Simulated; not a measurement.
# PbSeO₃: settings compared

input.yaml:

```yaml
crystal:
  lattice:
    - [4.556706, 0.0, 0.0]
    - [0.0, 5.394209, 0.0]
    - [-1.811789, 0.0, 6.22001]
  atoms:
    - { symbol: Pb, position: [0.6458, 0.25, 0.2806] }
    - { symbol: Pb, position: [0.3542, 0.75, 0.7194] }
    - { symbol: Se, position: [0.0857, 0.75, 0.1756] }
    - { symbol: Se, position: [0.9143, 0.25, 0.8244] }
    - { symbol: O, position: [0.7408, 0.75, 0.1409] }
    - { symbol: O, position: [0.2592, 0.25, 0.8591] }
    - { symbol: O, position: [0.1996, 0.527, 0.3269] }
    - { symbol: O, position: [0.8004, 0.027, 0.6731] }
    - { symbol: O, position: [0.8004, 0.473, 0.6731] }
    - { symbol: O, position: [0.1996, 0.973, 0.3269] }
  symmetry: { tolerance: 0.0003 }
kpoints:
  mp_grid: { grid: [4, 4, 3], shift: [0, 0, 0] }
magnetization:
  spin_polarized: false
scf:
  occupations: { method: fermi_dirac }
hamiltonian:
  pseudopotentials: { kind: paw }
  xc: pbe
basis:
  ecutwfc: 420
output:
  forces: true
  stress: true
  eigenvalues: true
  write_density: true
  write_potential: true
  elf: true
  volumetric_format: npy
```

Run with:

```bash
dft run input.yaml --threads 1 --pin off --max-ram 2560MiB --backend cpu --events-out ev --progress --plain --runs-dir out
```

Origin of the cell: a known structure type with other elements, at an estimated volume, so it need not be a known compound.

The smearing width isn't typed, so it takes its default of 0.1 eV.

Output of this run (shortened):

```
SCF iter   1: F=—  HF=-38146.557651 eV  Δρ=2.49e-3  dr2=5.96e-3
SCF iter   2: F=—  HF=-38146.561989 eV  Δρ=1.33e-3  dr2=1.69e-3
SCF iter   3: F=—  HF=-38146.563595 eV  Δρ=6.11e-4  dr2=5.16e-4
SCF iter   4: F=—  HF=-38146.563526 eV  Δρ=1.53e-4  dr2=2.57e-5
SCF iter   5: F=—  HF=-38146.563540 eV  Δρ=3.81e-5  dr2=2.84e-6
SCF iter   6: F=—  HF=-38146.563541 eV  Δρ=1.50e-5  dr2=3.28e-7
SCF iter   7: F=-38146.563541 eV  HF=-38146.563541 eV  Δρ=6.28e-6  dr2=6.10e-8
SCF 1 converged in 7 iterations: F = -38146.563541 eV  dr2 = 6.10e-8
SCF converged after 7 iterations
Free energy (F): -38146.563541 eV
Harris-Foulkes:  -38146.563541 eV  (|F-HF|=2.86e-8)
Internal energy: -38146.563541 eV  (E = F + TS)
E sigma→0 (E₀):  -38146.563541 eV
Entropy (-TS):   -0.000000 eV (-0.000 meV/atom)
Fermi energy:    9.758893 eV
--- Per-component energies (eV) ---
  E_band       = -958.483823
  E_kinetic    = 1889.486511
  E_local      = -10162.400800  (includes V_loc(G=0)·N_el)
  E_nonlocal   = -180.344431
  E_hartree    = 4491.830333
  E_xc         = -1099.304620
  E_vxc        = -1034.421895  (∫ρ·V_xc dr)
  E_paw        = -25589.417926  (= ΣΔE_a)
  E_vpaw       = -454.474599  (= ΣTr[D̂ρ^β])
  E_aug_tail   = 0.013311  (compensation charges beyond the density's cutoff)
  E_ewald      = -7496.425919
  E_smearing   = -0.000000  (= −TS)
  Σ components = -38146.563541   (vs F -38146.563541, Δ=0.00e0)
--- Forces (eV/Å), atoms counted from 1 ---
  atom   1  Pb    -0.110938    -0.000000     0.140709
  atom   2  Pb     0.110938     0.000000    -0.140709
  atom   3  Se     7.433587     0.000000    -9.434066
[… 2 lines left out …]
  atom   6  O     10.022685    -0.000000     1.415945
  atom   7  O      1.315190    -6.818216     5.352589
  atom   8  O     -1.315190    -6.818216    -5.352589
  atom   9  O     -1.315190     6.818216    -5.352589
  atom  10  O      1.315190     6.818216     5.352589
  max |Σ_I F_I| component: 8.88e-16 eV/Å
--- Stress (GPa, compression-positive) ---
       34.258699      -0.000000      10.041560
       -0.000000      36.090776      -0.000000
       10.041560      -0.000000      23.415811
  P = ⅓ Tr σ = 31.2551 GPa (312.551 kbar)
```

The same input was run again with these changes:

1. `crystal.symmetry` { tolerance: 0.0003 } → { detect: false }; `scf.algorithm` default → density_mixing
2. `total_charge` default → -1
3. `scf.algorithm` default → density_mixing; `scf.occupations.method` fermi_dirac → tetrahedron_uncorrected
4. `scf.n_extra_bands` default → 0; `scf.occupations` { method: fermi_dirac } → { method: fermi_dirac, width: 0.3 }; `scf.max_iter` default → 75

| run | end | SCF iterations | P (GPa) | max force component (eV/Å) | moment (μB) | ΔE(σ→0) (meV/atom) |
| --- | --- | --- | --- | --- | --- | --- |
| base | converged | 7 | 31.26 | 10.023 | – | 0 |
| 1 | converged | 7 | 31.26 | 10.023 | – | 0.00 |
| 2 | converged | 9 | – | 9.952 | – | – |
| 3 | converged | 8 | 31.26 | 10.023 | – | 0.00 |
| 4 | input refused | 0 | – | – | – | – |

Energies are compared only where functional, datasets, charge and starting cell are the same.

Caveats of the base run: no spin-orbit coupling, though heavy elements are present; the given cell is far from equilibrium, with atoms too close or a volume far off.

Run 2: charged cell with a uniform background, whose pressure depends on convention; no moments, though an odd count or open d shells may carry them; the k mesh is coarse if the cell is a metal.

Time of the base run: 18 s on 1 thread of Arm Neoverse V1, with other jobs on the host, peak memory 0.46 GiB, from the program's own first density.
